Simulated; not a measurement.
System: NiF$_{2}$, 6 atoms in the cell.

These are results of r²SCAN, plane waves, PAW datasets (earlier set, tuned by hand) (development build), not measurements.

Cutoff 1050 eV; k-mesh 4×4×6 Γ-centred; Fermi–Dirac smearing of 0.05 eV; starting moments Ni1 2, Ni2 -2 μB.

```xyz
6
Lattice="4.6500 0.0000 0.0000 0.0000 4.6500 0.0000 0.0000 0.0000 3.0840" Properties=species:S:1:pos:R:3 pbc="T T T"
Ni    0.0000    0.0000    0.0000
Ni    2.3250    2.3250    1.5420
F     1.4136    1.4136    0.0000
F     3.2364    3.2364    0.0000
F     3.7386    0.9114    1.5420
F     0.9114    3.7386    1.5420
```

Task: What pressure does the calculation give?

Result: The pressure is -1.07 GPa, so at these settings the cell is stretched and would shrink.

Task: Which atom feels the largest force? Give all forces.

Result: F3 and F4 and F5 and F6, 0.049 eV/Å each.

```csv
atom,Fx (eV/Å),Fy (eV/Å),Fz (eV/Å),moment (μB)
Ni1,0.000,0.000,0.000,1.71
Ni2,0.000,0.000,0.000,-1.71
F3,-0.035,-0.035,0.000,-0.03
F4,0.035,0.035,0.000,-0.03
F5,-0.035,0.035,0.000,0.03
F6,0.035,-0.035,0.000,0.03
```
Site moments are counted near each atom and needn't add up to the net moment.

The stress includes the program's correction for the finite plane-wave basis.

One magnetic order was tried; another may lie lower.
